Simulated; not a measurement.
**perovskite-structured BaThO₃**

Computed with an electronic-structure code (plane waves, PAW, 420 eV cutoff): PBE, scalar-relativistic, no spin polarisation, Γ-centred 6×6×6 mesh, 0.05 eV Gaussian smearing. The datasets are the program's generated set soft_2.

```xyz
5
Lattice="4.5929 0.0000 0.0000 0.0000 4.5929 0.0000 0.0000 0.0000 4.5929" Properties=species:S:1:pos:R:3 pbc="T T T"
Ba    0.0000    0.0000    0.0000
Th    2.2964    2.2964    2.2964
O     0.0000    2.2964    2.2964
O     2.2964    2.2964    0.0000
O     2.2964    0.0000    2.2964
```

The compound is reported in the structure type of the start. The ideal cubic cell shuts out tilts of the octahedra, which such structures often take.

The geometry was relaxed with PBE and stays fixed; the gap of the first row includes a band path, the others are on their meshes. A negative pressure means that the level wants a smaller cell.

| level | k-mesh | gap (eV) | P (GPa) | f electrons (Löwdin) | rough cost (core-min) |
| --- | --- | --- | --- | --- | --- |
| PBE | 6×6×6 | 3.21 | 0.0 | 0.87 | – |

**Question.** Give the gap and the pressure for r²SCAN (6×6×6, 500 eV).

**Answer.** Gap 3.74 eV, pressure -1.4 GPa; cost roughly 10 core-seconds.

**Question.** Give the gap and the pressure for LDA (6×6×6).

**Answer.** Gap 2.99 eV, pressure -6.3 GPa; cost about 4 core-seconds.

**Question.** Give the gap and the pressure for PBE with spin–orbit coupling (6×6×6).

**Answer.** Gap 2.70 eV, pressure -0.2 GPa; cost of the order of 23 core-seconds.

**Question.** What do the gap and the pressure become under PBEsol (6×6×6)?

**Answer.** Gap 3.04 eV, pressure -3.7 GPa; cost roughly 4 core-seconds.

**Question.** And under HSE06 (4×4×4): gap, pressure?

**Answer.** Gap 4.61 eV, pressure -2.2 GPa; cost of the order of 70 core-seconds.

**Why the levels differ.**

To first order a pressure P at this geometry moves the equilibrium volume by ΔV/V ≈ P/B0, with B0 = 111 GPa from PBE's equation of state: r²SCAN −1.41/111.3 = −1.3 %, about 19.1 Å³/atom; PBEsol −3.67/111.3 = −3.3 %, about 18.7 Å³/atom; LDA −6.31/111.3 = −5.7 %, about 18.3 Å³/atom; HSE06 −2.16/111.3 = −1.9 %, about 19.0 Å³/atom (from 19.38). These are estimates, not relaxations.

The pressures rise from LDA over PBEsol to PBE. The gradient terms favour an uneven density and so weaken the binding; PBEsol's are smaller than PBE's, and LDA has none.

Spin–orbit coupling narrows the gap on the mesh by 0.51 eV: it mixes and splits the levels near the band edges, and the outer parts move into the gap.

HSE06 widens the gap from 3.21 to 4.61 eV (meshes differ): its quarter of short-range exact exchange removes part of the self-interaction that holds occupied states too high in PBE.

Semilocal functionals underestimate band gaps, commonly by a third or more.

The hybrid's mesh is coarser. The hybrid's pressure is less tightly converged. Pressures are a third of the stress tensor's trace; costs are rough, on shared cores.

Hardware for the timed runs behind this: 4 threads of AMD EPYC 9R45 (Zen 5). The hosts were shared, and the program was a development build.
